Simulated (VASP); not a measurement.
VASP inputs for ScAlN₂ (ordered alloy on wurtzite lattice)

INCAR

```
IBRION = -1
NBANDS = 20
ENCUT = 520
LREAL = .FALSE.
GGA = CA
SIGMA = 0.01
LASPH = .TRUE.
LELF = .TRUE.
EDIFF = 1E-7
ISMEAR = 0
ISIF = 2
NELM = 120
LCHARG = .TRUE.
LWAVE = .FALSE.
PREC = Accurate
NSW = 0
```

KPOINTS

```
KPOINTS created by Atomic Simulation Environment
0
Gamma
12 12 6
0 0 0
```

KPOINTS_OPT

```
special points
6
Reciprocal
0.0000000000 0.0000000000 0.0000000000 1
0.5000000000 0.0000000000 0.0000000000 1
0.3333333333 0.3333333333 0.0000000000 1
0.0000000000 0.0000000000 0.5000000000 1
0.5000000000 0.0000000000 0.5000000000 1
0.3333333333 0.3333333333 0.5000000000 1
```

POSCAR

```
Al Sc N
 1.0000000000000000
     3.3222976033129403    0.0000000000287195    0.0000000000000000
    -1.6611488016813416    2.8771941233868019    0.0000000000000000
     0.0000000000000000    0.0000000000000000    5.1666431348404078
 Al  Sc  N
   1   1   2
Cartesian
 -0.0000000000165811  1.9181294156007747 -0.0051965539837872
  1.6611488016481792  0.9590647078147471  2.5094370649767992
 -0.0000000000165811  1.9181294156007747  1.8706353805453531
  1.6611488016481792  0.9590647078147471  4.6667495944323489
```

VASP ran with the recommended LDA PAW datasets (24 valence electrons in the cell).

Q: What does this run give?

A: gap between bands v and c 3.08 eV; least direct gap 3.08 eV; pressure -4.8 GPa; largest force 0.13 eV/Å.

Band v is the last that the valence electrons fill when counted band by band, and c is the next. Levels in eV from the top of v:

| point | v−1 | v | c | c+1 |
| --- | --- | --- | --- | --- |
| Γ | -0.62 | -0.33 | 3.26 | 4.92 |
| M | -0.55 | -0.27 | 3.55 | 4.80 |
| K | -1.34 | -0.07 | 3.11 | 5.07 |
| A | -0.61 | -0.61 | 4.83 | 5.26 |
| L | -0.27 | -0.22 | 3.65 | 4.70 |
| H | -0.84 | 0.00 | 3.08 | 4.46 |

Cost: the LDA single point behind this (4 atoms in its input) took 1.9 min on one MPI rank of Intel Xeon Platinum 8488C. Command: `mpirun -np 1 vasp_std`. The host was shared with other jobs.
